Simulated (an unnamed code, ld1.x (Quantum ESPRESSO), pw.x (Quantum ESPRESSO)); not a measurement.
**Equation-of-state test of one TM potential (Os (Z = 76))**

- Element: osmium
- Generator: ld1.x (Quantum ESPRESSO) 7.5
- Type: norm-conserving Troullier–Martins (Kleinman–Bylander form)
- Functional: PBE
- Relativity: scalar-relativistic
- Frozen core: [Xe] 4f14
- Valence charge: 8
- Reference configuration: 5d6 6s2 6p0
- Partial waves: 6p (bound, empty): rc 2.80 bohr; 5d (bound): rc 3.56 bohr; 6s (bound): rc 2.30 bohr
- Local potential: the s channel
- Core correction: none

Crystal test: sc Os in pw.x 7.5, no spin, 13³ k-points, Fermi–Dirac smearing 0.01 Ry, cutoffs 40/160 Ry. The lattice is a test structure that the element need not adopt, and mesh and smearing are coarse.

pw.x input:

```
&control
  calculation='scf', prefix='x', pseudo_dir='./', outdir='./tmp', tstress=.true., disk_io='none'
/
&system
  ibrav=0, nat=1, ntyp=1, ecutwfc=40, ecutrho=160, nbnd=11,
  occupations='smearing', smearing='fd', degauss=0.01
/
&electrons
  conv_thr=1e-09, mixing_beta=0.4, electron_maxstep=70
/
ATOMIC_SPECIES
Os 1.0 Os.UPF
CELL_PARAMETERS angstrom
  2.55815663 0.00000000 0.00000000
  0.00000000 2.55815663 0.00000000
  0.00000000 0.00000000 2.55815663
ATOMIC_POSITIONS crystal
Os 0.0000 0.0000 0.0000
K_POINTS automatic
13 13 13 0 0 0
```

```bash
pw.x < Os.scf.in > Os.scf.out
```

Problem. How does the run end?

Solution. It converges; the pressure is 11.51 GPa against 0.11 GPa from all-electron LAPW. The largest radius (3.56 bohr) exceeds half the bond length (2.42 bohr), so the spheres overlap, which is one possible source of error among others. This is a poor potential for the solid. The log shows:

```
     using ibrav=0 with symmetry is DISCOURAGED, use correct ibrav instead
     lattice parameter (alat)  =       4.8342  a.u.
     unit-cell volume          =     112.9739 (a.u.)^3
     number of electrons       =         8.00
     number of Kohn-Sham states=           11
     kinetic-energy cutoff     =      40.0000  Ry
     charge density cutoff     =     160.0000  Ry
     scf convergence threshold =      1.0E-09
     Exchange-correlation= PBE
     number of k points=    84  Fermi-Dirac smearing, width (Ry)=  0.0100
     iteration #  1     ecut=    40.00 Ry     beta= 0.40
     total energy              =     -29.52311202 Ry
     estimated scf accuracy    <       0.00518369 Ry
     iteration #  2     ecut=    40.00 Ry     beta= 0.40
     total energy              =     -29.52288991 Ry
     estimated scf accuracy    <       0.00144092 Ry
     iteration #  3     ecut=    40.00 Ry     beta= 0.40
     total energy              =     -29.52294899 Ry
     estimated scf accuracy    <       0.00004838 Ry
     iteration #  4     ecut=    40.00 Ry     beta= 0.40
     total energy              =     -29.52295262 Ry
     estimated scf accuracy    <       0.00000035 Ry
     iteration #  5     ecut=    40.00 Ry     beta= 0.40
     total energy              =     -29.52295269 Ry
     estimated scf accuracy    <       0.00000008 Ry
     iteration #  6     ecut=    40.00 Ry     beta= 0.40
     the Fermi energy is    16.3162 ev
!    total energy              =     -29.52295270 Ry
     estimated scf accuracy    <          3.6E-10 Ry
     smearing contrib. (-TS)   =      -0.00622967 Ry
     The total energy is F=E-TS. E is the sum of the following terms:
     one-electron contribution =      12.87520572 Ry
     hartree contribution      =       1.36832299 Ry
     xc contribution           =      -6.19737475 Ry
     ewald contribution        =     -37.56287699 Ry
     convergence has been achieved in   6 iterations
          total   stress  (Ry/bohr**3)                   (kbar)     P=      115.14
     Message from routine punch:
     Nothing written, as per user request (disk_io='none')
```

Cost: one of the runs behind this needed 1.9 s on one thread of Arm Neoverse V1. The host was shared with other jobs.
